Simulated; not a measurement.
**Structures of Te₃Pt₂: which is lowest?**

Plane-wave DFT with scalar-relativistic PAW potentials, cutoff 420 eV, Γ-centred meshes chosen by cell and gap, Gaussian smearing with energies taken to zero width. Every cell was relaxed (cell and atoms) in a run of its own, within the symmetry of its start. Functional: PBE.

Relaxed structures (starts from databases or built by putting these elements on another compound's sites):
A. P-3m1, 5 atoms in the computed cell, a = 3.997 Å, c = 9.167 Å; sites (symmetry × multiplicity) Te -3m. × 1 + 3m. × 2, Pt 3m. × 2; start: built
B. R-3m, 5 atoms in the computed cell, a = 4.035 Å, c = 25.814 Å; sites (symmetry × multiplicity) Te -3m × 3 + 3m × 6, Pt 3m × 6; start: built

**Question.** Rank them by energy. Could pressure change the order?

**Answer.**
```tsv
structure	group	E − E(lowest) (meV/atom)	V (Å³/atom)	gap on mesh (eV)
B	R-3m	0.0	24.27	0.00
A	P-3m1	36	25.37	0.00
```

B is lowest, 36 meV/atom under A. The lowest is also the densest of these, so pressure wouldn't bring one of the others in at first order. Other structures may lie lower than all of these, and vibrations aren't counted.

Spin-orbit coupling is left out, which matters for the bands of heavy elements.

Of two timed runs behind this (PBE cell relaxation; inputs of 5 atoms), the shorter took 4 min of wall time and the longer 4.4 min, on one thread (processor not recorded). The program was a development build.
